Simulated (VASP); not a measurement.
# CaSe: effective masses

CaSe, Fm-3m (no. 225), 2 atoms in the cell. R2SCAN, effective masses by finite differences; PAW potentials Se, Ca_sv (PBE set).

Step in k (1/Å): 0.005.

## Input

INCAR.step1:
```
SYSTEM = CaSe
PREC     = Accurate       ! precision mode
ENCUT    = 750            ! plane-wave cutoff, eV
EDIFF    = 1E-8           ! SCF threshold, eV
ISMEAR   = 0              ! smearing method
SIGMA    = 0.02           ! smearing width, eV
LASPH    = .TRUE.         ! aspherical terms in the spheres
LREAL    = .FALSE.        ! projectors in reciprocal space
ALGO     = Normal         ! electronic algorithm
NELM     = 120            ! most SCF steps
LWAVE    = .TRUE.         ! write WAVECAR
LCHARG   = .FALSE.        ! write CHGCAR
NBANDS   = 15             ! bands
KPAR     = 2            
METAGGA  = R2SCAN         ! meta-GGA
LMIXTAU  = .TRUE.        
```

INCAR.step2, as INCAR.step1 but for:
```
+ ISTART = 1
+ LORBIT = 10
```

INCAR.step3, as INCAR.step2 but for:
```
- LWAVE = .TRUE.
+ LWAVE = .FALSE.
```

KPOINTS:
```
Automatic mesh
0
Gamma
  11 11 11
  0 0 0
```

KPOINTS_OPT.step1:
```
path GXWKGLUWLK,UX
16
line-mode
reciprocal
 0.0000000000  0.0000000000  0.0000000000  G
 0.5000000000  0.0000000000  0.5000000000  X

 0.5000000000  0.0000000000  0.5000000000  X
 0.5000000000  0.2500000000  0.7500000000  W

 0.5000000000  0.2500000000  0.7500000000  W
 0.3750000000  0.3750000000  0.7500000000  K

 0.3750000000  0.3750000000  0.7500000000  K
 0.0000000000  0.0000000000  0.0000000000  G

 0.0000000000  0.0000000000  0.0000000000  G
 0.5000000000  0.5000000000  0.5000000000  L

 0.5000000000  0.5000000000  0.5000000000  L
 0.6250000000  0.2500000000  0.6250000000  U

 0.6250000000  0.2500000000  0.6250000000  U
 0.5000000000  0.2500000000  0.7500000000  W

 0.5000000000  0.2500000000  0.7500000000  W
 0.5000000000  0.5000000000  0.5000000000  L

 0.5000000000  0.5000000000  0.5000000000  L
 0.3750000000  0.3750000000  0.7500000000  K

 0.6250000000  0.2500000000  0.6250000000  U
 0.5000000000  0.0000000000  0.5000000000  X
```

KPOINTS_OPT.step2:
```
band edges and their surroundings
46
Reciprocal
  0.0000000000   0.0000000000   0.0000000000 1
 -0.0000000000   0.0141138604   0.0141138604 1
  0.0000000000  -0.0141138604  -0.0141138604 1
  0.0141138604   0.0000000000   0.0141138604 1
 -0.0141138604  -0.0000000000  -0.0141138604 1
  0.0141138604   0.0141138604   0.0000000000 1
 -0.0141138604  -0.0141138604   0.0000000000 1
  0.0141138604   0.0141138604   0.0282277207 1
 -0.0141138604   0.0141138604  -0.0000000000 1
  0.0141138604  -0.0141138604   0.0000000000 1
 -0.0141138604  -0.0141138604  -0.0282277207 1
  0.0141138604   0.0282277207   0.0141138604 1
[... 25 lines left out ...]
  0.4858861396  -0.0282277207   0.4858861396 1
  0.5282277207   0.0141138604   0.5141138604 1
  0.5000000000  -0.0141138604   0.5141138604 1
  0.5000000000   0.0141138604   0.4858861396 1
  0.4717722793  -0.0141138604   0.4858861396 1
  0.5099800064   0.0099800064   0.5199600127 1
  0.4900199936  -0.0099800064   0.4800399873 1
  0.5162972821   0.0162972821   0.5162972821 1
  0.4837027179  -0.0162972821   0.4837027179 1
```

KPOINTS_OPT.step3:
```
band edges and their surroundings
46
Reciprocal
  0.0000000000   0.0000000000   0.0000000000 1
 -0.0000000000   0.0023523101   0.0023523101 1
  0.0000000000  -0.0023523101  -0.0023523101 1
  0.0023523101   0.0000000000   0.0023523101 1
 -0.0023523101  -0.0000000000  -0.0023523101 1
  0.0023523101   0.0023523101   0.0000000000 1
 -0.0023523101  -0.0023523101   0.0000000000 1
  0.0023523101   0.0023523101   0.0047046201 1
 -0.0023523101   0.0023523101  -0.0000000000 1
  0.0023523101  -0.0023523101   0.0000000000 1
 -0.0023523101  -0.0023523101  -0.0047046201 1
  0.0023523101   0.0047046201   0.0023523101 1
[... 25 lines left out ...]
  0.4976476899  -0.0047046201   0.4976476899 1
  0.5047046201   0.0023523101   0.5023523101 1
  0.5000000000  -0.0023523101   0.5023523101 1
  0.5000000000   0.0023523101   0.4976476899 1
  0.4952953799  -0.0023523101   0.4976476899 1
  0.5016633344   0.0016633344   0.5033266688 1
  0.4983366656  -0.0016633344   0.4966733312 1
  0.5027162137   0.0027162137   0.5027162137 1
  0.4972837863  -0.0027162137   0.4972837863 1
```

POSCAR:
```
CaSe
1.0
    0.0000000000      2.9560000000      2.9560000000
    2.9560000000      0.0000000000      2.9560000000
    2.9560000000      2.9560000000      0.0000000000
Se Ca
1 1
Direct
    0.5000000000      0.5000000000      0.5000000000
    0.0000000000      0.0000000000      0.0000000000
```

Commands (each step's output is kept before the next begins):
```
cat potpaw_PBE.64/Se/POTCAR potpaw_PBE.64/Ca_sv/POTCAR > POTCAR
cp INCAR.step1 INCAR
cp KPOINTS_OPT.step1 KPOINTS_OPT
mpirun -np 2 vasp_std > vasp.out
cp INCAR.step2 INCAR
cp KPOINTS_OPT.step2 KPOINTS_OPT
mpirun -np 2 vasp_std > vasp.out
cp INCAR.step3 INCAR
cp KPOINTS_OPT.step3 KPOINTS_OPT
mpirun -np 2 vasp_std > vasp.out
```

## Result

- Electron density-of-states mass, one valley: 0.484
- Gap between the edges (eV): 2.49

Hole masses (free-electron masses) by Cartesian direction:

| Band | From the edge (eV) | x | y | z | 110 | 111 |
|---|---|---|---|---|---|---|
| 8 | 0.000 | 0.984 | 0.984 | 0.984 | 0.980 | 0.755 |
| 7 | 0.000 | 0.988 | 0.988 | 0.988 | 0.684 | 0.762 |
| 6 | 0.000 | 0.196 | 0.196 | 0.196 | 0.215 | 0.222 |

Electron masses (free-electron masses) by Cartesian direction:

| Band | From the edge (eV) | x | y | z | 110 | 111 |
|---|---|---|---|---|---|---|
| 9 | 0.000 | 0.287 | 1.375 | 0.287 | 0.475 | 0.390 |

The valence top lies at (0, 0, 0) in units of the reciprocal lattice, where 3 bands meet.

The conduction bottom lies at (0.5, 0, 0.5) in units of the reciprocal lattice; its principal masses are 1.375, 0.287, 0.287.

Limits: very small steps in k measure the noise of the levels more than their curvature; spin-orbit coupling is left out, which splits the bands that meet at the valence top and changes their masses.

VASP 6.6.1 took 448 s on 2 cores (Intel Xeon Platinum 8488C (Sapphire Rapids)), a shared host.
